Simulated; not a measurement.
## Two states of Cd₂H₂I₂O₈F

```xyz
15
Lattice="4.9207 -0.1334 -0.0462 2.6207 -6.1426 -0.1157 0.0647 -0.1044 -6.7001" Properties=species:S:1:pos:R:3 pbc="T T T"
I     4.8622   -2.5874   -4.3693
I     2.3924   -3.7907   -1.0572
Cd    2.3082   -0.1549   -6.0112
Cd    4.9432   -6.2403   -2.8070
O     3.7933   -0.8525   -4.3680
O     6.3535   -5.5591   -1.1189
O     1.0557   -1.9903   -2.9371
O     3.6283   -4.4012   -6.3417
O     3.6631   -2.0616   -2.9310
O     6.2248   -4.3997   -6.3540
O     1.4765   -1.0997   -1.0209
O     4.0921   -5.2039   -4.4318
H     1.0868   -2.0542   -0.9638
H     3.5993   -4.2479   -4.3956
F     2.0562   -4.7356   -3.6878
```

Method: PBE; PAW, plane waves to 420 eV, 4×3×3 (shifted by 0, 0, 0.5 steps) mesh, cold occupations (width 0.2669 eV), atoms fixed.

State A: O5 up, O9 up, O10 down (collinear spin). State B: no moments (collinear spin).

Compare the two self-consistent states.

State A is lower by 19.0 meV an atom at zero smearing; in free energy at this smearing B lies +17.9 meV an atom from A.

| state | free energy (meV/atom) | largest moment in a small sphere (μB) | net moment (μB/cell) | gap on mesh (eV) | pressure (GPa) | largest force (eV/Å) |
| --- | --- | --- | --- | --- | --- | --- |
| A | 0.0 | 0.50 | 0.79 | 0.09 (under the smearing) | 11.1 | 4.77 |
| B | 17.9 | 0.00 | 0.00 | metal | 10.6 | 5.26 |

Origin: a cell with a point defect, so it need not be a known compound. Caveats: the k mesh is coarse if the cell is a metal; atoms or cell far from equilibrium; wide smearing; the input typed no starting moments; an odd electron count with no moments left, so an order that this cell can't hold may lie lower.

Cost: of two timed runs behind this (inputs of 15 atoms), the shorter took 29 s of wall time and the longer 1.9 min, on 2 threads (processor not recorded). The program was a development build.
